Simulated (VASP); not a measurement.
# Bi₂Te₃: relaxation of the cell

Bi₂Te₃, R-3m (no. 166), 5 atoms in the cell. PBE with TS; PAW potentials Bi_d, Te (PBE set).

What the run is for: cell; Relaxation passes: 2.

## Input

INCAR.step1:
```
  GGA = PE
  IVDW = 2
  ISMEAR = 0
  SIGMA = 0.03
  LWAVE = F
  LCHARG = F
  NSW = 80
  PREC = Accurate
  LASPH = T
  LREAL = F
  ALGO = Normal
  EDIFF = 1E-6
  NELM = 120
  GGA_COMPAT = F
  IBRION = 2
  ISIF = 3
  EDIFFG = -0.005
  NELMIN = 4
  ENCUT = 640
  EFERMI = MIDGAP
  KPAR = 8
  POTIM = 0.5
```

INCAR.step3, as INCAR.step1 but for:
```
- NSW = 80
- IBRION = 2
- ISIF = 3
- EDIFFG = -0.005
- NELMIN = 4
- POTIM = 0.5
+ ISIF = 2
```

KPOINTS:
```
Automatic mesh
0
Gamma
  7 7 7
  0 0 0
```

POSCAR.step1:
```
Bi2Te3
1.0
    2.1930000000      1.2661291403     10.1656666667
   -2.1930000000      1.2661291403     10.1656666667
    0.0000000000     -2.5322582807     10.1656666667
Bi Te
2 3
Direct
    0.6000000000      0.6000000000      0.6000000000
    0.4000000000      0.4000000000      0.4000000000
    0.7905000000      0.7905000000      0.7905000000
    0.2095000000      0.2095000000      0.2095000000
    0.0000000000      0.0000000000      0.0000000000
```

Commands (each step's output is kept before the next begins):
```
cat potpaw_PBE.64/Bi_d/POTCAR potpaw_PBE.64/Te/POTCAR > POTCAR
cp INCAR.step1 INCAR
cp POSCAR.step1 POSCAR
mpirun -np 8 vasp_std > vasp.out
cp CONTCAR POSCAR
mpirun -np 8 vasp_std > vasp.out
cp CONTCAR POSCAR
cp INCAR.step3 INCAR
mpirun -np 8 vasp_std > vasp.out
```

## Result

- Volume (A^3): 173.462
- Pressure left (GPa): -0.01
- Ionic steps: 33
- SCF steps in all: 219

Ionic steps (each pass sets up its plane waves anew for its first cell):

| Pass | Step | Energy (eV) | Largest force (eV/A) | Volume (A^3/atom) | Pressure (GPa) | SCF steps |
|---|---|---|---|---|---|---|
| 1 | 1 | -19.62219 | 0.0614 | 33.8714 | 0.73 | 14 |
| 1 | 2 | -19.63094 | 0.1627 | 34.6374 | -0.42 | 9 |
| 1 | 3 | -19.63148 | 0.1431 | 34.4841 | -0.20 | 7 |
| 1 | 4 | -19.63473 | 0.0738 | 34.4907 | -0.12 | 7 |
| 1 | 5 | -19.63527 | 0.0417 | 34.4946 | -0.06 | 6 |
| 1 | 6 | -19.63539 | 0.0319 | 34.4277 | 0.05 | 7 |
| 1 | 7 | -19.63537 | 0.0292 | 34.4049 | 0.05 | 4 |
| 1 | 8 | -19.63523 | 0.0227 | 34.3593 | 0.15 | 7 |
| 1 | 9 | -19.63534 | 0.0285 | 34.3922 | 0.10 | 7 |
| 1 | 10 | -19.63549 | 0.0187 | 34.4003 | 0.09 | 6 |
| 2 | 24 | -19.63652 | 0.0212 | 34.5433 | 0.01 | 5 |
| 2 | 25 | -19.63648 | 0.0080 | 34.5282 | 0.08 | 6 |
| 2 | 26 | -19.63651 | 0.0087 | 34.5387 | 0.08 | 5 |
| 2 | 27 | -19.63661 | 0.0084 | 34.5701 | 0.05 | 7 |
| 2 | 28 | -19.63672 | 0.0082 | 34.6329 | 0.00 | 7 |
| 2 | 29 | -19.63670 | 0.0072 | 34.7588 | -0.09 | 8 |
| 2 | 30 | -19.63675 | 0.0071 | 34.6727 | -0.02 | 7 |
| 2 | 31 | -19.63675 | 0.0081 | 34.6893 | -0.03 | 5 |
| 2 | 32 | -19.63675 | 0.0034 | 34.6908 | -0.02 | 5 |
| 2 | 33 | -19.63673 | 0.0031 | 34.6925 | -0.01 | 5 |

The volume after each pass is 34.5511, 34.6925 A^3/atom.

VASP 6.6.1 took 4352 s on 8 cores (AMD EPYC 9R45 (Zen 5)), a shared host.
